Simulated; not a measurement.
Molecular dynamics on a 2×2×3 supercell (24 atoms) of AlN (rocksalt), relaxed with r2SCAN. Forces come from PBEsol in a plane-wave code: a Langevin thermostat at fixed volume, 1300 K, steps of 3 fs. Spin polarisation is off, nuclei are classical, and the run is far too short for thermal averages. The structure comes from a prototype and may be hypothetical.

```yaml
crystal:
  lattice:
    - [0.0, 4.0377368908, 4.0377368908]
    - [4.0377368908, 0.0, 4.0377368908]
    - [6.0566053362, 6.0566053362, 0.0]
  atoms:
    - { symbol: Al, position: [0.0, 0.0, 0.0] }
    - { symbol: "N", position: [0.25, 0.25, 0.1666666667] }
    - { symbol: Al, position: [0.0, 0.0, 0.3333333333] }
    - { symbol: "N", position: [0.25, 0.25, 0.5] }
    - { symbol: Al, position: [0.0, 0.0, 0.6666666667] }
    - { symbol: "N", position: [0.25, 0.25, 0.8333333333] }
    - { symbol: Al, position: [0.0, 0.5, 0.0] }
    - { symbol: "N", position: [0.25, 0.75, 0.1666666667] }
    - { symbol: Al, position: [0.0, 0.5, 0.3333333333] }
    - { symbol: "N", position: [0.25, 0.75, 0.5] }
    - { symbol: Al, position: [0.0, 0.5, 0.6666666667] }
    - { symbol: "N", position: [0.25, 0.75, 0.8333333333] }
    - { symbol: Al, position: [0.5, 0.0, 0.0] }
    - { symbol: "N", position: [0.75, 0.25, 0.1666666667] }
    - { symbol: Al, position: [0.5, 0.0, 0.3333333333] }
    - { symbol: "N", position: [0.75, 0.25, 0.5] }
    - { symbol: Al, position: [0.5, 0.0, 0.6666666667] }
    - { symbol: "N", position: [0.75, 0.25, 0.8333333333] }
    - { symbol: Al, position: [0.5, 0.5, 0.0] }
    - { symbol: "N", position: [0.75, 0.75, 0.1666666667] }
    - { symbol: Al, position: [0.5, 0.5, 0.3333333333] }
    - { symbol: "N", position: [0.75, 0.75, 0.5] }
    - { symbol: Al, position: [0.5, 0.5, 0.6666666667] }
    - { symbol: "N", position: [0.75, 0.75, 0.8333333333] }
kpoints:
  mp_grid: { grid: [4, 4, 2] }
hamiltonian:
  xc: pbesol
scf:
  occupations: { method: fermi_dirac, width: 0.112 }
md:
  ensemble: nvt_langevin
  temperature: 1300
  timestep: 3.0
  n_steps: 30
  initial_velocities: maxwell_boltzmann
  seed: 2945
```

Command: `dft run input.yaml --threads 4 --pin off --max-ram 3686MiB --backend cpu --events-out ev --progress --plain --runs-dir out`. It took 4.3 min on 4 threads of Arm Neoverse N1, on a shared host, load about 0.9 per core; peak host memory 0.8 GiB.

Task: How do temperature and energy develop?

Result: The temperature starts at 1246 K, is lowest at step 5 (369 K, 15 fs) and ends at 1078 K. The atoms start on their lattice sites with kinetic energy alone, so much of it first passes into potential energy. By the last step the atoms have moved 0.14 Å in the root mean square, the drift of the whole cell taken out, 0.24 Å at most.
```csv
step,t (fs),T (K),free energy F from step 0 (meV/atom),kinetic energy (meV/atom),largest force (eV/Å)
0,0,1246,0.0,161.0,0.00
1,3,1171,13.7,151.4,1.43
2,6,1065,50.2,137.6,2.86
3,9,684,96.7,88.4,4.13
4,12,465,137.0,60.1,4.84
5,15,369,158.6,47.7,4.69
6,18,433,158.8,56.0,4.22
7,21,636,145.3,82.2,3.89
8,24,780,130.6,100.8,4.37
9,27,827,121.2,106.8,4.65
10,30,939,116.8,121.4,4.23
11,33,893,115.2,115.4,4.11
12,36,909,111.4,117.6,4.26
13,39,956,106.8,123.5,3.86
14,42,927,102.5,119.8,3.65
15,45,943,98.8,121.9,3.87
16,48,920,96.1,118.9,3.84
17,51,968,96.1,125.2,4.47
18,54,1010,98.9,130.5,4.67
19,57,1000,103.3,129.2,4.19
20,60,995,110.5,128.6,3.34
21,63,956,123.1,123.6,2.73
22,66,852,135.3,110.1,3.09
23,69,798,141.2,103.1,3.62
24,72,731,141.0,94.4,3.69
25,75,868,132.6,112.2,3.23
26,78,1000,122.1,129.3,2.91
27,81,981,117.9,126.9,3.02
28,84,945,118.4,122.1,3.61
29,87,971,120.2,125.6,4.22
30,90,1078,120.6,139.3,4.22
```

Positions (Å) and forces (eV/Å) at step 30:
```
Al  -0.019  -0.007   0.014    -1.749   0.540  -0.006
N    1.981   2.059   1.922    -1.007  -1.009  -0.124
Al   1.762   2.081  -0.202     3.119  -0.486   1.064
N    4.010   4.028   1.892    -0.188   0.192   1.306
Al   4.145   3.964   0.012    -2.406   0.796  -0.346
N    6.016   6.095   2.077     0.826  -0.178  -2.592
Al   2.013  -0.110   1.891    -0.231   2.405   0.653
N    3.945   2.050   3.798    -0.377  -0.451   1.626
Al   3.992   1.980   1.870    -0.002   0.155  -1.378
N    5.997   4.088   4.052    -0.158  -0.296  -1.607
Al   6.006   4.136   2.142     0.364  -1.248  -1.650
N    8.044   6.068   4.097     1.745  -0.177  -1.711
Al  -0.017   2.148   2.051    -0.327  -1.903  -1.134
N    1.864   4.095   3.899     0.776  -0.810   0.414
Al   1.919   3.962   1.905     0.855   2.050  -0.469
N    3.919   6.085   3.866     0.119  -0.584   1.722
Al   3.993   6.126   2.027    -0.688  -0.262  -1.424
N    5.987   7.954   3.997     1.544   3.919  -0.291
Al   2.005   2.099   3.881    -0.207  -1.635   1.006
N    3.974   4.021   5.872    -0.281   0.385   0.781
Al   3.948   3.995   3.821     0.055   1.918   1.039
N    5.990   6.116   5.978    -0.054  -0.146  -0.263
Al   6.169   6.151   3.930    -1.154  -2.249   2.330
N    8.096   8.151   5.897    -0.573  -0.926   1.055
```
